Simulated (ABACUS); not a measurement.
# TiP (F-43m) in ABACUS: further runs

The runs below take TiP through single point, with LDA, PBEsol, SCAN, TPSS.

All numbers are computed with ABACUS 3.10.1; they aren't measurements. Logs are shortened: lines on timing, memory, paths and dates and some standing lists are left out, and cuts for length are marked.

### Step 1. The crystal as given

The structure is cubic, space group F-43m (No. 216). Conventional cell: a = 5.551 Å, b = 5.551 Å, c = 5.551 Å, α = 90.00°, β = 90.00°, γ = 90.00°. Ti (site symmetry -43m) has 4 P at 2.40 Å as nearest neighbours. P (site symmetry -43m) is surrounded by 4 Ti at 2.40 Å.

The cell was built by a generator and needn't be a form met in nature.

### Step 2. Single point, LDA

Contents of INPUT:

```
INPUT_PARAMETERS
suffix              TiP
calculation         scf
basis_type          pw
pseudo_dir          ./
symmetry            1
dft_functional      pz
ecutwfc             84
pseudo_rcut         7
nspin               1
nbands              19
ks_solver           dav
smearing_method     fd
smearing_sigma      0.00367493
scf_thr             1e-08
scf_nmax            100
mixing_type         broyden
mixing_beta         0.7
cal_force           1
cal_stress          1
out_chg             1
out_pot             2
out_elf             1
```

Contents of STRU:

```
ATOMIC_SPECIES
Ti 47.8670 Ti_ONCV_PBE-1.2.upf
P 30.9738 P_ONCV_PBE-1.2.upf

LATTICE_CONSTANT
7.4169235160

LATTICE_VECTORS
0.0000000000 0.7071067812 0.7071067812
0.7071067812 0.0000000000 0.7071067812
0.7071067812 0.7071067812 0.0000000000

ATOMIC_POSITIONS
Cartesian

Ti
0.0
1
0.7071067812 0.7071067812 0.7071067812 1 1 1

P
0.0
1
0.3535533906 0.3535533906 0.3535533906 1 1 1
```

Contents of KPT:

```
K_POINTS
0
Gamma
6 6 6 0 0 0
```

Potentials or basis: SG15 ONCV 1.2 PBE, plane waves.

Started as:

```sh
$ OMP_NUM_THREADS=1 mpirun -np 4 abacus > log
```

running log:

```text
ABACUS v3.10.1

               Atomic-orbital Based Ab-initio Computation at UStc

 ------------------------------------------------------------------------------------

 READING GENERAL INFORMATION
                           global_out_dir = OUT.TiP/
                           global_in_card = INPUT
                               pseudo_dir = ./
                              orbital_dir =
                                    DSIZE = 4
                                    GSIZE = 1

 READING UNITCELL INFORMATION
                                    ntype = 2
                  lattice constant (Bohr) = 7.41692
              lattice constant (Angstrom) = 3.92487

 READING ATOM TYPE 1
                               atom label = Ti
                      L=0, number of zeta = 1
                      L=1, number of zeta = 1
                      L=2, number of zeta = 1
             number of atom for this type = 1

 READING ATOM TYPE 2
                               atom label = P
                      L=0, number of zeta = 1
                      L=1, number of zeta = 1
                      L=2, number of zeta = 1
             number of atom for this type = 1

                        TOTAL ATOM NUMBER = 2
CARTESIAN COORDINATES ( UNIT =       7.416923516000 Bohr ).
    atom                   x                   y                   z     mag                  vx                  vy                  vz
tauc_Ti1            0.7071067812        0.7071067812        0.7071067812  0.0000        0.0000000000        0.0000000000        0.0000000000
tauc_P1            0.3535533906        0.3535533906        0.3535533906  0.0000        0.0000000000        0.0000000000        0.0000000000

                          Volume (Bohr^3) = 288.507
                             Volume (A^3) = 42.7523

 Lattice vectors: (Cartesian coordinate: in unit of a_0)
                   +0           +0.707107           +0.707107
            +0.707107                  +0           +0.707107
            +0.707107           +0.707107                  +0
 Reciprocal vectors: (Cartesian coordinate: in unit of 2 pi/a_0)
            -0.707107           +0.707107           +0.707107
            +0.707107           -0.707107           +0.707107
            +0.707107           +0.707107           -0.707107
 The esolver type has been set to : ksdft_pw

                PAO radial cut off (Bohr) = 7

 Read in pseudopotential file is Ti_ONCV_PBE-1.2.upf
                     pseudopotential type = NC
          exchange-correlation functional = PBE
                 nonlocal core correction = 0
                        valence electrons = 12
                                     lmax = 2
                           number of zeta = 0
                     number of projectors = 6
                           L of projector = 0
                           L of projector = 0
                           L of projector = 1
                           L of projector = 1
                           L of projector = 2
                           L of projector = 2
 XC functional updated to : pz
          exchange-correlation functional = PZ
                PAO radial cut off (Bohr) = 7

 Read in pseudopotential file is P_ONCV_PBE-1.2.upf
                     pseudopotential type = NC
          exchange-correlation functional = PBE
                 nonlocal core correction = 0
                        valence electrons = 5
                                     lmax = 1
                           number of zeta = 0
                     number of projectors = 4
                           L of projector = 0
                           L of projector = 0
                           L of projector = 1
                           L of projector = 1
 XC functional updated to : pz
          exchange-correlation functional = PZ
     initial pseudo atomic orbital number = 0

 SETUP THE ELECTRONS NUMBER
            electron number of element Ti = 12
      total electron number of element Ti = 12
             electron number of element P = 5
       total electron number of element P = 5
            AUTOSET number of electrons:  = 17
                           occupied bands = 9
                                   NBANDS = 19
                                   NLOCAL = 18

%%%%%%%%%%%%%%%%%%%%%%%%%%%%%%%%%%%%%%%%%%%%%%%%%%%%%%%%%%%%%%%%%%%%%%%%%%%%%%%%%%%%%%%%%%%%%%%%%%%%%%%%%%
 Warning: the number of valence electrons in pseudopotential > 4 for Ti: [Ar] 3d2 4s2
 Pseudopotentials with additional electrons can yield (more) accurate outcomes, but may be less efficient.
 If you're confident that your chosen pseudopotential is appropriate, you can safely ignore this warning.
%%%%%%%%%%%%%%%%%%%%%%%%%%%%%%%%%%%%%%%%%%%%%%%%%%%%%%%%%%%%%%%%%%%%%%%%%%%%%%%%%%%%%%%%%%%%%%%%%%%%%%%%%%

 SETUP THE PLANE WAVE BASIS
[... 57 lines left out ...]
                                       C3 = 8
                                       C4 = 0
                                       C6 = 0
                                       S1 = 6
                                       S3 = 0
                                       S4 = 6
                                       S6 = 0
                              POINT GROUP = T_d
                                       C2 = 3
                                       C3 = 8
                                       C4 = 0
                                       C6 = 0
                                       S1 = 6
                                       S3 = 0
                                       S4 = 6
                                       S6 = 0
               POINT GROUP IN SPACE GROUP = T_d

 SETUP K-POINTS
                                    nspin = 1
                   Input type of k points = Monkhorst-Pack(Gamma)
                                   nkstot = 216
                       right hand lattice = 1
(for reciprocal lattice: )
                             BRAVAIS TYPE = 2
                     BRAVAIS LATTICE NAME = 02. Cubic I (body-centered)
                                    ibrav = 2
                       right hand lattice = 1
(for k-lattice: )
                             BRAVAIS TYPE = 2
                     BRAVAIS LATTICE NAME = 02. Cubic I (body-centered)
                                    ibrav = 2
                       right hand lattice = 1
                        ROTATION MATRICES = 48
                               nkstot_ibz = 16
K-POINTS REDUCTION ACCORDING TO SYMMETRY
     IBZ    DIRECT_X    DIRECT_Y    DIRECT_Z  WEIGHT  ibz2bz
       1  0.00000000  0.00000000  0.00000000  0.0046       0
       2  0.16666667  0.16666667  0.16666667  0.0370       1
       3  0.33333333  0.33333333  0.33333333  0.0370       2
       4  0.50000000  0.50000000  0.50000000  0.0185       3
       5  0.16666667  0.16666667  0.00000000  0.0278       7
       6  0.33333333  0.33333333  0.16666667  0.1111       8
[... 8 lines left out ...]
      15  0.50000000  0.33333333 -0.33333333  0.1111      52
      16  0.50000000  0.33333333 -0.16666667  0.0556      58

                               nkstot now = 16
[... K-POINTS DIRECT COORDINATES: 16 rows ...]

           k-point number in this process = 16
       minimum distributed K point number = 16
[... stars of the k points ...]

[... K-POINTS CARTESIAN COORDINATES: 16 rows ...]

[... K-POINTS DIRECT COORDINATES: 16 rows ...]

 SETUP PLANE WAVES FOR WAVE FUNCTIONS
     energy cutoff for wavefunc (unit:Ry) = 84
              fft grid for wave functions = [ 45, 45, 45 ]
                    number of plane waves = 4693
                         number of sticks = 367

 PARALLEL PW FOR WAVE FUNCTIONS
     PROC   COLUMNS(POT)             PW
        1             92           1174
        2             91           1172
        3             92           1174
        4             92           1173
 --------------- sum -------------------
        4            367           4693

 SETUP NONLOCAL PSEUDOPOTENTIALS IN PLANE WAVE BASIS
 Ti non-local projectors:
 projector 1 L=0
 projector 2 L=0
 projector 3 L=1
 projector 4 L=1
 projector 5 L=2
 projector 6 L=2
 P non-local projectors:
 projector 1 L=0
 projector 2 L=0
 projector 3 L=1
 projector 4 L=1
      TOTAL NUMBER OF NONLOCAL PROJECTORS = 26

 Init Non-Local PseudoPotential table :
 Init Non-Local-Pseudopotential done.

                                     npwx = 969

 -------------------------------------------
 SELF-CONSISTENT
 -------------------------------------------
                                 init_chg = atomic

 PW ALGORITHM --------------- ION=   1  ELEC=   1--------------------------------

 Density error is 0.318542971685
                          Error Threshold = 0.01
----------------------------------------------------------
     Energy           Rydberg                 eV
----------------------------------------------------------
 E_KohnSham     -128.2320011317      -1744.6858813334
 E_Harris       -132.4963075357      -1802.7047464452
 E_Fermi        0.6273296222         8.5352573856
----------------------------------------------------------
[... 75 lines left out ...]
 Density error is 6.54004986838e-10
                          Error Threshold = 3.77593961785e-10
----------------------------------------------------------
     Energy           Rydberg                 eV
----------------------------------------------------------
 E_KohnSham     -128.4039018656      -1747.0247108053
 E_KS(sigma->0) -128.4032680798      -1747.0160877069
 E_Harris       -128.4038318046      -1747.0237575759
 E_band         -16.1042566875       -219.1096530043
 E_one_elec     -62.6527668321       -852.4346243821
 E_Hartree      34.6326224158        471.2010015372
 E_xc           -17.3369608421       -235.8814534549
 E_Ewald        -83.0455290356       -1129.8923883087
 E_entropy(-TS) -0.0012675716        -0.0172461968
 E_descf        0.0000000000         0.0000000000
 E_exx          0.0000000000         0.0000000000
 E_Fermi        0.5754291741         7.8291155629
----------------------------------------------------------

 charge density convergence is achieved
 final etot is -1747.0247108 eV
 EFERMI = 7.8291155629 eV
The vacuum level is 10.066791829 eV

 STATE ENERGY(eV) AND OCCUPATIONS    NSPIN == 1
 1/16 kpoint (Cartesian) = 0.0000 0.0000 0.0000 (938 pws)
       1       -49.4365     0.00925926
       2       -25.6172     0.00925926
       3       -25.6172     0.00925926
       4       -25.6172     0.00925926
       5       -3.14749     0.00925926
       6        5.23193     0.00925926
[... 104 lines left out ...]
       6        4.15931       0.222222
[... 11 lines left out ...]
      18        18.7655        0.00000
      19        20.1765        0.00000

[... levels at 10 further k points ...]

------------------------------------------------------------------------------------------
 TOTAL-FORCE (eV/Angstrom)
------------------------------------------------------------------------------------------
                       Ti1         0.0000000000         0.0000000000         0.0000000000
                        P1         0.0000000000         0.0000000000         0.0000000000
------------------------------------------------------------------------------------------

----------------------------------------------------------------
 TOTAL-STRESS (KBAR)
----------------------------------------------------------------
       -41.7082781870         0.0000000000        -0.0000000000
         0.0000000000       -41.7082781870        -0.0000000000
         0.0000000000        -0.0000000000       -41.7082781870
----------------------------------------------------------------
 TOTAL-PRESSURE: -41.708278 KBAR

 --------------------------------------------
 !FINAL_ETOT_IS -1747.0247108053167722 eV
 --------------------------------------------
```

Run time: 5.8 s. Hardware: 4 MPI ranks of Intel Xeon Platinum 8488C (Sapphire Rapids), shared host; peak memory 0.24 GiB.

Results:

```
Free energy            : -1747.0247 eV
Pressure               : -4.2 GPa
Band gap on the k mesh : none (metal or under the smearing width)
```

Caveat: the potentials were made for another functional, which shifts forces and pressure.

### Step 3. Single point, PBEsol

Changes to INPUT since step 2:

```diff
@@ -6,3 +6,3 @@
 symmetry            1
-dft_functional      pz
+dft_functional      pbesol
 ecutwfc             84
```

STRU is that of step 2.

KPT is that of step 2.

Potentials or basis: SG15 ONCV 1.2 PBE, plane waves.

Started as:

```sh
$ OMP_NUM_THREADS=1 mpirun -np 4 abacus > log
```

Run time: 5.8 s. Hardware: 4 MPI ranks of Intel Xeon Platinum 8488C (Sapphire Rapids), shared host; peak memory 0.36 GiB.

The run converged. Its results:

| Property | Result |
| --- | --- |
| Free energy | -1747.7848 eV |
| Pressure | -2.5 GPa |
| Band gap on the k mesh | none (metal or under the smearing width) |

Levels at points of the mesh, in eV from the Fermi level:
| k point | band 4 | band 5 | band 6 | band 7 | band 8 | band 9 | band 10 | band 11 | band 12 | band 13 |
| --- | --- | --- | --- | --- | --- | --- | --- | --- | --- | --- |
| (0.00, 0.00, 0.00) | -33.56 | -11.01 | -2.62 | -2.62 | -2.62 | 0.52 | 0.52 | 3.56 | 4.94 | 4.94 |
| (0.50, 0.50, 0.50) | -33.56 | -9.88 | -4.20 | -2.33 | -2.33 | 0.80 | 0.80 | 0.96 | 3.10 | 3.10 |
| (0.50, 0.50, 0.00) | -33.57 | -9.49 | -4.32 | -1.82 | -1.82 | -0.62 | 1.06 | 1.19 | 1.52 | 1.52 |

Caveat: the potentials were made for another functional, which shifts forces and pressure.

### Step 4. Single point, SCAN

Changes to INPUT since step 3:

```diff
@@ -6,3 +6,3 @@
 symmetry            1
-dft_functional      pbesol
+dft_functional      scan
 ecutwfc             84
@@ -20,4 +20,4 @@
 cal_stress          1
+mixing_tau          1
 out_chg             1
-out_pot             2
-out_elf             1
+kpar                4
```

STRU is that of step 3.

KPT is that of step 3.

Started as:

```sh
$ OMP_NUM_THREADS=1 mpirun -np 4 abacus > log
```

Wall time 19 s (4 MPI ranks of Intel Xeon Platinum 8488C (Sapphire Rapids), shared host); peak memory 0.44 GiB.

Results (log left out):

```yaml
Free_energy: -1750.7641 eV
Pressure: -1.3 GPa
Band_gap_on_the_k_mesh: none (metal or under the smearing width)
```

Levels at points of the mesh, in eV from the Fermi level:
| k point | band 4 | band 5 | band 6 | band 7 | band 8 | band 9 | band 10 | band 11 | band 12 | band 13 |
| --- | --- | --- | --- | --- | --- | --- | --- | --- | --- | --- |
| (0.00, 0.00, 0.00) | -35.68 | -11.95 | -3.04 | -3.04 | -3.04 | 0.61 | 0.61 | 3.78 | 5.00 | 5.00 |
| (0.50, 0.50, 0.50) | -35.69 | -10.81 | -4.64 | -2.71 | -2.71 | 0.87 | 0.87 | 0.91 | 3.10 | 3.10 |
| (0.50, 0.50, 0.00) | -35.70 | -10.44 | -4.70 | -2.26 | -2.26 | -0.73 | 1.15 | 1.34 | 1.49 | 1.49 |

Caveat: the potentials were made for another functional, which shifts forces and pressure.

### Step 5. Single point, TPSS

Changes to INPUT since step 4:

```diff
@@ -6,3 +6,3 @@
 symmetry            1
-dft_functional      scan
+dft_functional      MGGA_X_TPSS+MGGA_C_TPSS
 ecutwfc             84
```

STRU is that of step 4.

KPT is that of step 4.

Started as:

```sh
$ OMP_NUM_THREADS=1 mpirun -np 4 abacus > log
```

Wall time 15 s (4 MPI ranks of Intel Xeon Platinum 8488C (Sapphire Rapids), shared host); peak memory 0.4 GiB.

It converged, with:

| Property | Result |
| --- | --- |
| Free energy | -1749.7379 eV |
| Pressure | 0.0 GPa |
| Band gap on the k mesh | none (metal or under the smearing width) |

Levels at points of the mesh, in eV from the Fermi level:
```
           k point  band 5  band 6  band 7  band 8  band 9  band 10  band 11  band 12
(0.00, 0.00, 0.00)  -11.38   -2.79   -2.79   -2.79    0.57     0.57     3.59     4.83
(0.50, 0.50, 0.50)  -10.26   -4.36   -2.48   -2.48    0.83     0.83     0.90     3.02
(0.50, 0.50, 0.00)   -9.88   -4.45   -2.00   -2.00   -0.69     1.14     1.26     1.44
```

Caveat: the potentials were made for another functional, which shifts forces and pressure.

### Step 6. Overview

```tsv
level	gap on the mesh (eV)	pressure (GPa)
LDA	none	-4.2
PBEsol	none	-2.5
SCAN	none	-1.3
TPSS	none	0.0
```

Alike in all rows: task single point; potentials or basis SG15 ONCV 1.2 PBE, plane waves; no spin polarisation; cell as given; k mesh 6 × 6 × 6; cutoff (eV) 1143; smearing fermi-dirac 0.05 eV.

Every run on the cell as given and a fine mesh finds a metal. The pressure there spans -4.2 GPa (LDA) to 0.0 GPa (TPSS); a positive pressure means that this level wants a larger cell, a negative one a smaller.

Caveats: the potentials were made for another functional, which shifts forces and pressure.

Absolute energies hang on the potentials; compare differences alone.
